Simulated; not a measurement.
These are results of DFT PBE, scalar-relativistic, plane waves, PAW, and for the lanthanide a 4f-in-core norm-conserving potential, not measurements. The screen uses 660 eV, coarse Γ-centred meshes (up to 0.6 Å⁻¹ on the start cell), Gaussian smearing of 0.2 eV, tolerances of 0.08 eV/Å and 0.8 GPa and 16 steps at most, with the symmetry of each start kept. No spin polarisation. Energies are free energies per atom, good to about 0.1 eV/atom between metallic cells, end volumes are rough, and groups of ends are read at 0.1 Å.

Two unrelaxed guesses for NdBi2S3:

A.

```
Nd Bi S
1.0
     2.73523    1.57919    6.68830
    -2.73523    1.57919    6.68830
     0.00000   -3.15838    6.68830
Nd Bi S
1 2 3
Direct
  0.50000 0.50000 0.50000
  0.11952 0.11952 0.11952
  0.88048 0.88048 0.88048
  0.77187 0.77187 0.77187
  0.22813 0.22813 0.22813
  0.00000 0.00000 0.00000
```

B.

```
Nd Bi S
1.0
     4.01805    0.00000    0.00000
    -2.00903    3.47974    0.00000
     0.00000    0.00000   10.30919
Nd Bi S
1 2 3
Direct
  0.00000 0.00000 0.00000
  0.33333 0.66667 0.66182
  0.66667 0.33333 0.33818
  0.33333 0.66667 0.20811
  0.00000 0.00000 0.50000
  0.66667 0.33333 0.79189
```

Question: Which is lower as given, and which after relaxing?

Answer: As given, B is lower by 0.91 eV/atom. Relaxed, B is lower by 0.33 eV/atom, so the order holds. A goes from R-3m at 28.9 Å³/atom to R-3m at 33.6 Å³/atom and gains 0.95 eV/atom. B goes from P-3m1 at 24.0 Å³/atom to P-3m1 at 27.1 Å³/atom and gains 0.36 eV/atom. The closest pair in A goes from Bi–S at 2.18 Å to Bi–S at 2.55 Å. The closest pair in B goes from Bi–S at 2.68 Å to Bi–S at 2.84 Å. At the end: counting S atoms around Bi and Nd (those within 1.25 times the shortest such distance or 1.15 times the sum of covalent radii, 1.27 where that leaves under three; a plus sign parts nearer from farther groups), A has Nd 6, Bi 1+4 and B has Nd 6, Bi 3+3.

These runs have no spin–orbit coupling, which can matter for Bi.

The lanthanide is trivalent by construction, without f bands, f moments or other valences.

Of two of the runs behind this (PBE cell relaxation; inputs of 6 atoms), the shorter took 21 s of wall time and the longer 40 s, on one thread of AMD EPYC 9R45 (Zen 5). Launch command: `dft run input.yaml --threads 1 --pin off --max-ram 2816MiB --backend cpu --events-out ev --progress --plain --runs-dir out`. The hosts were shared, so the times are rough. The program was a development build.
